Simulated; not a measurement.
**Na2Se: the cell at several levels of theory**

An exercise on one series of results from a longer session: the logs are not shown, and one member is left open.

Code: an electronic-structure code. PAW datasets, plane waves, zero pressure. Calculated at 0 K for a non-magnetic cell.

## Starting point

The symmetry is Fm-3m (No. 225, cubic); a = 6.519 Å in the conventional setting, 23.09 Å³ an atom. Se has 8 Na at 2.82 Å; Na has 4 Se at 2.82 Å.

The structure in full:

```xyz
3
Lattice="0.0000 3.2595 3.2595 3.2595 0.0000 3.2595 3.2595 3.2595 0.0000" Properties=species:S:1:pos:R:3 pbc="T T T"
Se    0.0000    0.0000    0.0000
Na    1.6297    1.6297    1.6297
Na    4.8892    4.8892    4.8892
```

Set-up of the first run:

The input, input.yaml:

```yaml
crystal:
  lattice:
    - [0.0, 3.2594517293, 3.2594517293]
    - [3.2594517293, 0.0, 3.2594517293]
    - [3.2594517293, 3.2594517293, 0.0]
  atoms:
    - { symbol: Se, position: [0.0, 0.0, 0.0] }
    - { symbol: Na, position: [0.25, 0.25, 0.25] }
    - { symbol: Na, position: [0.75, 0.75, 0.75] }
kpoints:
  mp_grid: { grid: [6, 6, 6] }
hamiltonian:
  xc: pbe
scf:
  occupations: { method: fermi_dirac, width: 0.02 }
relax:
  f_tol: 0.005
  cell: {}
```

Among the steps run: Relaxing with PBE; r2SCAN: cell and atoms; PBEsol: cell and atoms; LDA: cell and atoms; Relaxation with HSE06.

One table of the session follows, with a row left open; its other results are not shown here.

It belongs to the step «The cells side by side». 

```
 level  a (Å)  volume (Å³/atom)
   PBE  6.847            26.750
r2SCAN  6.782            25.995
PBEsol  6.770            25.861
   LDA  6.645            24.452
 HSE06      ?                 ?
```

**Question.** Estimate the row for HSE06.

**Answer.** a (Å): 6.802; volume (Å³/atom): 26.226. In the column «a (Å)» it lies between r2SCAN (6.782) and PBE (6.847).

What this shows: From the start to the first minimum the volume moved by +15.9 %. LDA gives the smallest cell and PBE the largest; they differ by 9.4 % in volume, a mean of 3.0 % in length. The meshes differ: PBE 6×6×6, r2SCAN 6×6×6, PBEsol 6×6×6, LDA 6×6×6, HSE06 4×4×4.

Wall times with 3 atoms in the input: PBEsol relaxation, 3.6 s; LDA relaxation, 3.8 s; PBE relaxation, 5.1 s; r2SCAN relaxation, 9 s; HSE06 relaxation, 50 s. They ran on 2 threads (processor not recorded). This isn't a like-for-like benchmark. The program was a development build.
